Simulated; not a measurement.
## linear Ni chain: how converged is the conductance?

How cheap may the settings be?

Main program and level: unnamed code; DFT PBE, plane waves, PAW; relaxation of a chain's period, in the first sound run; inputs show where later runs differ.

## 1. Set-up

The cell holds 1 atom: 1 Ni. Cell: a = 7.500 Å, b = 7.500 Å, c = 2.306 Å, α = 90.0°, β = 90.0°, γ = 90.0°. Vacuum lies along a and b. The structure's axis is c.

## 2. Relaxing the period

Band widths follow the bond lengths, so the chain is relaxed first. The atoms and the third cell vector are free; the box across stays fixed as vacuum. Moments are seeded so that a magnetic state can form if it lies lower. A Fermi-Dirac smearing is set since the result may be a metal. The pressure printed is a third of the stress's trace over the whole box, vacuum included; only the stress along the axis is relaxed.

Contents of input.yaml:

```yaml
crystal:
  lattice:
    - [7.5, 0.0, 0.0]
    - [0.0, 7.5, 0.0]
    - [0.0, 0.0, 2.3064]
  atoms:
    - { symbol: Ni, position: [0.5, 0.5, 0.0], spin: 1.0 }
magnetization:
  spin_polarized: true
kpoints:
  mp_grid: { grid: [1, 1, 35] }
scf:
  occupations: { method: fermi_dirac, width: 0.05 }
hamiltonian:
  xc: pbe
relax:
  cell: { fix: [a, b, alpha, beta, gamma] }
  max_steps: 60
```

The run is started by

```console
dft run input.yaml --threads 4 --pin off --max-ram 8192MiB --backend cpu --events-out ev --progress --plain --runs-dir out
```

Numbers of over 12 decimals in the logs are rounded to 6 here.

What it wrote:

```text
Engine: dft, x86_64-unknown-linux-gnu
Pseudopotentials: kind: paw
Pseudopotential: Ni, paw, valence charge 18, recommended cutoff 420 eV (normal), Ni.paw
Functional definition: PBE
  parameter kappa = 0.804
  parameter beta = 0.066725
  exchange = pbe_x(kappa = kappa, mu = beta*pi^2/3)
  correlation = pbe_c(beta = beta)
Crystal: 1 atoms, lattice volume = 129.735 Å³
Basis set: ecut = 420 eV, 2527 PW (Γ), exchange–correlation on 108×108×32 points (8 copies of the dense FFT grid, shifted against one another)
Bands: 14, of which v1, the nominal top of the filled ones, is band 9 counted from 1 (8 counted from 0)
Symmetry: 16 space group operations
Space group: P4/mmm (ITA 123), of the structure as read, at distance tolerance 5.1e-5 Å
Magnetic group: BNS 123.339 (UNI 999), of the structure as read, at distance tolerance 5.1e-5 Å
k-points: 18 of 35
Non-local potential: Ni, projectors of the file, l = 0: 3, l = 1: 2, l = 2: 3, l = 3: 1
PAW form: soft (Blöchl's): semilocal exchange-correlation on the pseudo side does not see the compensation charge
PAW one-centre angular grid: Ni, 590 points (default); XC on 64 Gauss nodes
Initial density: superposition of atomic densities (neutral atoms: chi_scale 0, normalization atom)
Starting moments: Σ|m| = 1 μB on 1 of 1 site
Initial wavefunctions: pseudopotential atomic-orbital guess
Functional: x = pbe(κ = 0.804, μ = 0.219515), c = pbe(β = 0.066725)
SCF iter   1: F=—  HF=-5835.688371 eV  |F-HF|=—  |Δ(HF+E_count)|=         —  Δρ=3.26e-2 (↑3.26e-2 ↓1.11e-2)  dr2=1.77e0  dr2_m=1.90e-1  M=1.238 μB ∫|m|=1.242 μB  β_m=0.30  ethr=3.10e-3  ⟨swp⟩=5.3  Hψ=2947  notcnv=0
Mixer restart at iter 1: flushing history
preconditioner: auto → LDOS  [metal: Δε(μ)=0.020 eV  Ē_g=6.635 eV  σ=0.050 eV  W_gap=0.10  n_scr=20 (ndim 8)  ℏωp=10.3 eV  f_vac=0.709  D(μ)=5.74/eV (n_scr^D=38)]
spin=Collinear: LDOS preconditioning applied to the charge; magnetization (m = ρ↑ − ρ↓) channel mixes plain (no charge-response kernel on spin).
SCF iter   2: F=—  HF=-5836.140544 eV  |F-HF|=—  |Δ(HF+E_count)|=   4.52e-1  Δρ=1.87e-2 (↑1.87e-2 ↓7.13e-3)  dr2=4.54e-1  dr2_m=1.37e-1  M=1.289 μB ∫|m|=1.296 μB  β_m=0.49  ethr=3.10e-3  ⟨swp⟩=2.3  Hψ=1143  notcnv=0  defer=8
SCF iter   3: F=—  HF=-5836.739191 eV  |F-HF|=—  |Δ(HF+E_count)|=   5.99e-1  Δρ=4.94e-3 (↑4.94e-3 ↓4.02e-3)  dr2=8.00e-2  dr2_m=4.51e-3  M=1.225 μB ∫|m|=1.256 μB  β_m=0.57  ethr=2.52e-3  ⟨swp⟩=2.9  Hψ=955  notcnv=0  defer=8
SCF iter   4: F=—  HF=-5836.880120 eV  |F-HF|=—  |Δ(HF+E_count)|=         —  Δρ=3.13e-3 (↑1.47e-3 ↓3.13e-3)  dr2=3.61e-3  dr2_m=5.74e-3  M=1.199 μB ∫|m|=1.233 μB  β_m=0.57  ethr=4.44e-4  ⟨swp⟩=2.7  Hψ=1026  notcnv=0  defer=8
Mixer restart at iter 4: flushing history
SCF iter   5: F=—  HF=-5836.892268 eV  |F-HF|=—  |Δ(HF+E_count)|=   1.21e-2  Δρ=1.80e-3 (↑1.15e-3 ↓1.80e-3)  dr2=7.09e-4  dr2_m=2.21e-3  M=1.196 μB ∫|m|=1.228 μB  β_m=0.79  ethr=2.01e-5  ⟨swp⟩=2.0  Hψ=947  notcnv=0  defer=8
SCF iter   6: F=—  HF=-5836.898437 eV  |F-HF|=—  |Δ(HF+E_count)|=   6.17e-3  Δρ=1.75e-3 (↑3.81e-4 ↓1.75e-3)  dr2=2.27e-3  dr2_m=7.51e-4  M=1.180 μB ∫|m|=1.210 μB  β_m=0.83  ethr=3.94e-6  ⟨swp⟩=2.0  Hψ=1027  notcnv=0  defer=10
SCF iter   7: F=—  HF=-5836.898624 eV  |F-HF|=—  |Δ(HF+E_count)|=   1.86e-4  Δρ=1.35e-3 (↑7.71e-5 ↓1.35e-3)  dr2=2.94e-4  dr2_m=5.58e-4  M=1.183 μB ∫|m|=1.212 μB  β_m=0.68  ethr=3.94e-6  ⟨swp⟩=2.1  Hψ=945  notcnv=0  defer=10
SCF iter   8: F=-5836.903317 eV  HF=-5836.901742 eV  |F-HF|=1.58e-3  |Δ(HF+E_count)|=   3.12e-3  Δρ=2.24e-3 (↑1.26e-4 ↓2.24e-3)  dr2=7.57e-4  dr2_m=1.55e-3  M=1.185 μB ∫|m|=1.214 μB  β_m=0.35  ethr=1.63e-6  ⟨swp⟩=2.0  Hψ=934  notcnv=0  defer=10
SCF iter   9: F=-5836.906213 eV  HF=-5836.905033 eV  |F-HF|=1.18e-3  |Δ(HF+E_count)|=   3.29e-3  Δρ=1.93e-3 (↑6.21e-5 ↓1.93e-3)  dr2=5.96e-4  dr2_m=1.16e-3  M=1.187 μB ∫|m|=1.218 μB  β_m=0.96  ethr=1.63e-6  ⟨swp⟩=2.0  Hψ=900  notcnv=0  defer=10
SCF iter  10: F=-5836.899981 eV  HF=-5836.899146 eV  |F-HF|=8.35e-4  |Δ(HF+E_count)|=   5.89e-3  Δρ=1.64e-3 (↑8.97e-5 ↓1.64e-3)  dr2=4.29e-4  dr2_m=8.05e-4  M=1.184 μB ∫|m|=1.213 μB  β_m=0.96  ethr=1.63e-6  ⟨swp⟩=2.0  Hψ=1078  notcnv=0  defer=10  recentre
SCF iter  11: F=-5836.907559 eV  HF=-5836.907538 eV  |F-HF|=2.12e-5  |Δ(HF+E_count)|=   8.39e-3  Δρ=3.52e-4 (↑3.79e-5 ↓3.52e-4)  dr2=3.39e-5  dr2_m=3.58e-5  M=1.192 μB ∫|m|=1.225 μB  β_m=0.97  ethr=1.63e-6  ⟨swp⟩=2.4  Hψ=1048  notcnv=0  defer=10
SCF iter  12: F=-5836.907084 eV  HF=-5836.906352 eV  |F-HF|=7.32e-4  |Δ(HF+E_count)|=   1.19e-3  Δρ=1.56e-3 (↑9.65e-6 ↓1.56e-3)  dr2=3.76e-4  dr2_m=7.25e-4  M=1.189 μB ∫|m|=1.221 μB  β_m=0.97  ethr=1.88e-7  ⟨swp⟩=2.5  Hψ=1219  notcnv=0  defer=10  recentre
SCF iter  13: F=-5836.905408 eV  HF=-5836.899142 eV  |F-HF|=6.27e-3  |Δ(HF+E_count)|=   7.21e-3  Δρ=4.54e-3 (↑4.10e-5 ↓4.54e-3)  dr2=3.18e-3  dr2_m=6.16e-3  M=1.196 μB ∫|m|=1.233 μB  β_m=0.97  ethr=1.88e-7  ⟨swp⟩=3.1  Hψ=1264  notcnv=0  defer=10  recentre
SCF iter  14: F=-5836.907573 eV  HF=-5836.907566 eV  |F-HF|=6.85e-6  |Δ(HF+E_count)|=   8.42e-3  Δρ=1.99e-4 (↑6.13e-6 ↓1.99e-4)  dr2=5.99e-6  dr2_m=1.19e-5  M=1.191 μB ∫|m|=1.224 μB  β_m=0.76  ethr=1.88e-7  ⟨swp⟩=3.0  Hψ=1457  notcnv=0  defer=10
SCF iter  15: F=-5836.907576 eV  HF=-5836.907575 eV  |F-HF|=9.79e-7  |Δ(HF+E_count)|=   8.83e-6  Δρ=5.82e-5 (↑1.71e-6 ↓5.82e-5)  dr2=6.05e-7  dr2_m=1.04e-6  M=1.192 μB ∫|m|=1.224 μB  β_m=0.87  ethr=3.33e-8  ⟨swp⟩=2.7  Hψ=831  notcnv=0  defer=10
SCF iter  16: F=-5836.907576 eV  HF=-5836.907576 eV  |F-HF|=1.38e-7  |Δ(HF+E_count)|=   9.61e-7  Δρ=2.28e-5 (↑1.29e-6 ↓2.28e-5)  dr2=9.29e-8  dr2_m=1.53e-7  M=1.192 μB ∫|m|=1.224 μB  β_m=0.94  ethr=3.36e-9  ⟨swp⟩=1.8  Hψ=547  notcnv=0  defer=10
SCF iter  17: F=-5836.907576 eV  HF=-5836.907576 eV  |F-HF|=1.64e-8  |Δ(HF+E_count)|=   1.89e-7  Δρ=7.66e-6 (↑8.07e-7 ↓7.66e-6)  dr2=1.13e-8  dr2_m=1.75e-8  M=1.192 μB ∫|m|=1.224 μB  β_m=0.74  ethr=5.16e-10  ⟨swp⟩=2.8  Hψ=860  notcnv=0  defer=10
SCF iter  18: F=-5836.907576 eV  HF=-5836.907576 eV  |F-HF|=2.38e-9  |Δ(HF+E_count)|=   3.05e-8  Δρ=4.82e-6 (↑3.28e-7 ↓4.82e-6)  dr2=5.20e-9  dr2_m=7.24e-9  M=1.192 μB ∫|m|=1.224 μB  ethr=6.29e-11  ⟨swp⟩=1.7  Hψ=1616  notcnv=0
at 2 of the mixer's solves, the last at iteration 8, it left a direction of its history that read negative out of its fit and stepped the other way along it
SCF 1 converged in 18 iterations: F = -5836.907576 eV  dr2 = 5.20e-9
  greatest PAW one-centre occupation: 1.002 electrons in one spin orbital (limit 2), on the Ni atom at site 0 (counted from 0), in its partial waves of l = 1
[...]
SCF iter   6: F=—  HF=-5836.955575 eV  |F-HF|=—  |Δ(HF+E_count)|=   1.53e-5  Δρ=1.22e-4 (↑4.17e-5 ↓1.22e-4)  dr2=1.73e-5  dr2_m=2.67e-6  M=1.141 μB ∫|m|=1.182 μB  β_m=0.80  ethr=7.06e-8  ⟨swp⟩=2.1  Hψ=649  notcnv=0
SCF iter   7: F=—  HF=-5836.955578 eV  |F-HF|=—  |Δ(HF+E_count)|=   2.39e-6  Δρ=3.24e-5 (↑1.02e-5 ↓3.24e-5)  dr2=9.96e-7  dr2_m=2.20e-7  M=1.140 μB ∫|m|=1.182 μB  β_m=0.80  ethr=7.06e-8  ⟨swp⟩=2.1  Hψ=690  notcnv=0
SCF iter   8: F=—  HF=-5836.955578 eV  |F-HF|=—  |Δ(HF+E_count)|=   2.48e-7  Δρ=4.76e-6 (↑2.41e-6 ↓4.76e-6)  dr2=8.13e-9  dr2_m=8.56e-9  M=1.140 μB ∫|m|=1.182 μB  β_m=0.90  ethr=5.53e-9  ⟨swp⟩=2.9  Hψ=983  notcnv=0
SCF iter   9: F=-5836.955578 eV  HF=-5836.955578 eV  |F-HF|=9.85e-10  |Δ(HF+E_count)|=   9.88e-9  Δρ=1.31e-6 (↑3.60e-7 ↓1.31e-6)  dr2=1.59e-9  dr2_m=5.35e-10  M=1.140 μB ∫|m|=1.182 μB  ethr=4.52e-11  ⟨swp⟩=2.8  Hψ=1894  notcnv=0
SCF 3 converged in 9 iterations: F = -5836.955578 eV  dr2 = 1.59e-9
relax step   3: F+E_penalty+E_count = -5836.95557788 eV  Δ(F+E_penalty+E_count) = -2.090e-2 eV  max|allowed force component| = 0.000e0 eV/Å  Δτ_max = 0.0000 Å  P = +0.158 GPa  Ω = 120.984 Å³  energy of the carried Pulay correction = +4.844e-4 eV  fix = [a, b, alpha, beta, gamma]  reactions: a -0.119, b -0.119 GPa  (9 SCF iters, dr2 threshold 1.00e-7 eV, accepted)
[...]
relax step   4: F+E_penalty+E_count = -5836.95913545 eV  Δ(F+E_penalty+E_count) = -3.558e-3 eV  max|allowed force component| = 0.000e0 eV/Å  Δτ_max = 0.0000 Å  P = -0.072 GPa  Ω = 122.615 Å³  energy of the carried Pulay correction = +3.928e-4 eV  fix = [a, b, alpha, beta, gamma]  reactions: a -0.119, b -0.119 GPa  (8 SCF iters, dr2 threshold 1.00e-7 eV, accepted)
Basis set: ecut = 420 eV, 2431 PW (Γ), exchange–correlation on 108×108×30 points (8 copies of the dense FFT grid, shifted against one another)
Initial wavefunctions: pseudopotential atomic-orbital guess (no wavefunctions were taken with the density)
iter 1 solved again at ethr=1.67e-7 eV; its pass at ethr=3.10e-3 eV (dr2=3.01e-5 eV) is discarded
SCF iter   1: F=—  HF=-5836.958608 eV  |F-HF|=—  |Δ(HF+E_count)|=         —  Δρ=1.02e-4 (↑3.48e-5 ↓1.02e-4)  dr2=1.23e-5  dr2_m=1.92e-6  M=1.158 μB ∫|m|=1.195 μB  β_m=0.65  ethr=1.67e-7  ⟨swp⟩=3.0  Hψ=4265  notcnv=0
preconditioner: auto → LDOS  [metal: Δε(μ)=0.048 eV  Ē_g=6.867 eV  σ=0.050 eV  W_gap=0.24  n_scr=8 (ndim 8)  ℏωp=10.6 eV  f_vac=0.740  D(μ)=2.55/eV (n_scr^D=20)]
spin=Collinear: LDOS preconditioning applied to the charge; magnetization (m = ρ↑ − ρ↓) channel mixes plain (no charge-response kernel on spin).
SCF iter   2: F=—  HF=-5836.958607 eV  |F-HF|=—  |Δ(HF+E_count)|=   1.39e-6  Δρ=5.09e-5 (↑5.09e-5 ↓4.53e-5)  dr2=8.20e-6  dr2_m=1.60e-8  M=1.157 μB ∫|m|=1.194 μB  β_m=0.57  ethr=6.83e-8  ⟨swp⟩=2.1  Hψ=805  notcnv=0
SCF iter   3: F=—  HF=-5836.958605 eV  |F-HF|=—  |Δ(HF+E_count)|=   2.05e-6  Δρ=3.28e-5 (↑1.74e-5 ↓3.28e-5)  dr2=5.35e-7  dr2_m=5.37e-7  M=1.157 μB ∫|m|=1.194 μB  β_m=0.57  ethr=4.55e-8  ⟨swp⟩=2.3  Hψ=656  notcnv=0
SCF iter   4: F=—  HF=-5836.958606 eV  |F-HF|=—  |Δ(HF+E_count)|=   7.75e-7  Δρ=2.31e-5 (↑2.31e-5 ↓7.48e-6)  dr2=7.64e-7  dr2_m=1.06e-7  M=1.157 μB ∫|m|=1.194 μB  β_m=0.60  ethr=2.97e-9  ⟨swp⟩=2.0  Hψ=899  notcnv=0
SCF iter   5: F=—  HF=-5836.958606 eV  |F-HF|=—  |Δ(HF+E_count)|=   5.07e-7  Δρ=1.19e-5 (↑1.19e-5 ↓4.55e-6)  dr2=2.09e-7  dr2_m=3.01e-8  M=1.157 μB ∫|m|=1.194 μB  β_m=0.80  ethr=2.97e-9  ⟨swp⟩=1.7  Hψ=584  notcnv=0
SCF iter   6: F=—  HF=-5836.958606 eV  |F-HF|=—  |Δ(HF+E_count)|=   1.35e-8  Δρ=3.72e-6 (↑3.72e-6 ↓1.46e-6)  dr2=2.29e-8  dr2_m=2.17e-9  M=1.157 μB ∫|m|=1.194 μB  β_m=0.58  ethr=1.16e-9  ⟨swp⟩=1.6  Hψ=547  notcnv=0
SCF iter   7: F=—  HF=-5836.958606 eV  |F-HF|=—  |Δ(HF+E_count)|=   2.01e-8  Δρ=5.19e-7 (↑3.41e-7 ↓5.19e-7)  dr2=4.08e-10  dr2_m=6.31e-11  M=1.157 μB ∫|m|=1.194 μB  β_m=0.79  ethr=1.27e-10  ⟨swp⟩=2.1  Hψ=625  notcnv=0
SCF iter   8: F=—  HF=-5836.958606 eV  |F-HF|=—  |Δ(HF+E_count)|=   1.61e-8  Δρ=2.02e-7 (↑2.02e-7 ↓1.38e-7)  dr2=6.15e-11  dr2_m=8.21e-12  M=1.157 μB ∫|m|=1.194 μB  β_m=0.70  ethr=2.27e-12  ⟨swp⟩=2.1  Hψ=701  notcnv=0
SCF iter   9: F=—  HF=-5836.958606 eV  |F-HF|=—  |Δ(HF+E_count)|=  5.46e-12  Δρ=1.09e-7 (↑2.28e-8 ↓1.09e-7)  dr2=2.49e-12  dr2_m=4.06e-12  M=1.157 μB ∫|m|=1.194 μB  β_m=0.77  ethr=1.00e-12  ⟨swp⟩=1.6  Hψ=525  notcnv=0
SCF iter  10: F=—  HF=-5836.958606 eV  |F-HF|=—  |Δ(HF+E_count)|=  1.46e-11  Δρ=5.78e-8 (↑1.97e-8 ↓5.78e-8)  dr2=6.33e-13  dr2_m=1.36e-12  M=1.157 μB ∫|m|=1.194 μB  β_m=0.89  ethr=1.00e-12  ⟨swp⟩=1.2  Hψ=511  notcnv=0
SCF iter  11: F=-5836.958606 eV  HF=-5836.958606 eV  |F-HF|=8.19e-12  |Δ(HF+E_count)|=  7.28e-12  Δρ=1.06e-7 (↑1.62e-8 ↓1.06e-7)  dr2=7.51e-12  dr2_m=3.20e-12  M=1.157 μB ∫|m|=1.194 μB  ethr=1.00e-12  ⟨swp⟩=3.6  Hψ=1842  notcnv=0
SCF 5 converged in 11 iterations: F = -5836.958606 eV  dr2 = 7.51e-12
relax step   5: F+E_penalty+E_count = -5836.95860603 eV  Δ(F+E_penalty+E_count) = +5.294e-4 eV  max|allowed force component| = 0.000e0 eV/Å  Δτ_max = 0.0000 Å  P = -0.070 GPa  Ω = 122.615 Å³  fix = [a, b, alpha, beta, gamma]  reactions: a -0.117, b -0.117 GPa  stress off target by 2.52e-2 GPa on what of the cell is left free  SCF on the basis re-selected at this cell (its energy is not comparable with the rows above)  (11 SCF iters)
basis re-selected at this cell: Δ(F+E_penalty+E_count) = +5.294e-4 eV, ΔP = +0.002 GPa vs the last step (what re-selecting the basis moved, of the pressure what is left beyond the Pulay correction that the steps carried, after the strain that the cell walked since its last selection, with what the two solves' SCF thresholds leave and, on support functions, any second-order correction that the steps lacked; it is no measure of the basis error at this ecutwfc). The dense FFT grid was sized anew with the basis: this SCF ran on 54×54×15 points, the steps before it on 54×54×16, so part of this shift can come from that change (see relax.cell in the input reference). [rest of the remark cut]
SCF converged after 11 iterations
Magnetization: 1.1566 μB (9.5783 up, 8.4217 down)
Absolute magnetization: 1.1937 μB (∫|ρ↑−ρ↓|, with the PAW one-centre terms)
Spin contamination: 0.0077 ħ² per cell (⟨S²⟩ above its minimum at these occupations)
Per-site moments (μB) at R_I (Å): [(1.111399, 0.899180)]
Free energy (F): -5836.958606 eV
Harris-Foulkes:  -5836.958606 eV  (|F-HF|=8.19e-12)
Internal energy: -5836.936977 eV  (E = F + TS)
E sigma→0 (E₀):  -5836.947791 eV
Entropy (-TS):   -0.021629 eV (-21.629 meV/atom)
Fermi energy:    -2.877176 eV
--- Per-component energies (eV) ---
  E_band       = -649.893658
  E_kinetic    = 280.133497
  E_local      = -8338.552785  (includes V_loc(G=0)·N_el)
  E_nonlocal   = 644.447615
  E_hartree    = 3702.675958
  E_xc         = -80.639744
  E_vxc        = -103.546107  (∫ρ·V_xc dr)
  E_paw        = -1636.616102  (= ΣΔE_a)
  E_vpaw       = -537.728598  (= ΣTr[D̂ρ^β])
  E_aug_tail   = 0.000532  (compensation charges beyond the density's cutoff)
  E_ewald      = -408.385948
  E_smearing   = -0.021629  (= −TS)
  E_closure    = 0.000000  (closes the sum)
  Σ components = -5836.958606   (vs F -5836.958606, Δ=0.00e0)
--- Forces (eV/Å), atoms counted from 1 ---
  atom   1  Ni     0.00000000     0.00000000     0.00000000
  max |Σ_I F_I| component: 1.77e-28 eV/Å
--- Stress (GPa, compression-positive) ---
       -0.117445       0.000000       0.000000
        0.000000      -0.117445       0.000000
        0.000000       0.000000       0.025201
  P = ⅓ Tr σ = -0.0699 GPa (-0.699 kbar)
--- Relaxed structure (4 steps of the walk, 4 accepted, 1 SCFs on fresh bases) ---
  F+E_penalty+E_count = -5836.95860603 eV   max|allowed force component| = 0.000e0 eV/Å   (the final SCF, on the basis selected at the relaxed cell)
  cell:  # Å, volume = 122.6154 Å³
    - [7.5, 0.0, 0.0]
    - [0.0, 7.5, 0.0]
    - [0.0, 0.0, 2.179829]
  atoms:
    - { symbol: Ni, position: [0.5, 0.5, 0.0] }
```

The job ended after 7.1 s (4 threads of Intel Xeon Platinum 8559C (Emerald Rapids), shared host; peak memory 0.48 GiB; 21 s of CPU time).

The steps of the relaxation:

```csv
step,energy less that of the first step (eV),largest force component (eV/Å),pressure (GPa),volume (Å³)
1,0.0000,0.0000,-0.78,129.73
2,-0.0271,0.0000,-0.60,127.39
3,-0.0480,0.0000,0.16,120.98
4,-0.0516,0.0000,-0.07,122.62
5*,-0.0510,0.0000,-0.07,122.62
```

Relaxation steps marked * repeat the geometry before them on a plane-wave basis chosen anew for their cell, so energy and pressure can jump there.

| cell as run | before | after | change |
| --- | --- | --- | --- |
| c (Å) | 2.306 | 2.180 | -5.5 % |

Final coordinates:

```xyz
1
Lattice="7.5000 0.0000 0.0000 0.0000 7.5000 0.0000 0.0000 0.0000 2.1798" Properties=species:S:1:pos:R:3
Ni    3.7500    3.7500    0.0000
```

This step gave:

* energy at zero smearing: -5836.9478 eV
* total moment: 1.157 μB
* absolute moment: 1.194 μB
* cell length along the wire: 2.180 Å

Site moment by atom:

```
atom  site moment (μB)
 Ni1              1.11
```

The cell's length comes to 2.180 Å with an absolute moment of 1.19 μB a cell.

[end of part 1 of 4]

[Logs are printed without paths, hosts, clocks, repeated set-up lines and the standing remarks that a program may print on its own settings, such as how far it seeks lower states.]

[Hosts, paths, dates, database ids (printed as entryN), source tags and the programs' standing remarks are cut or masked in the printed files.]
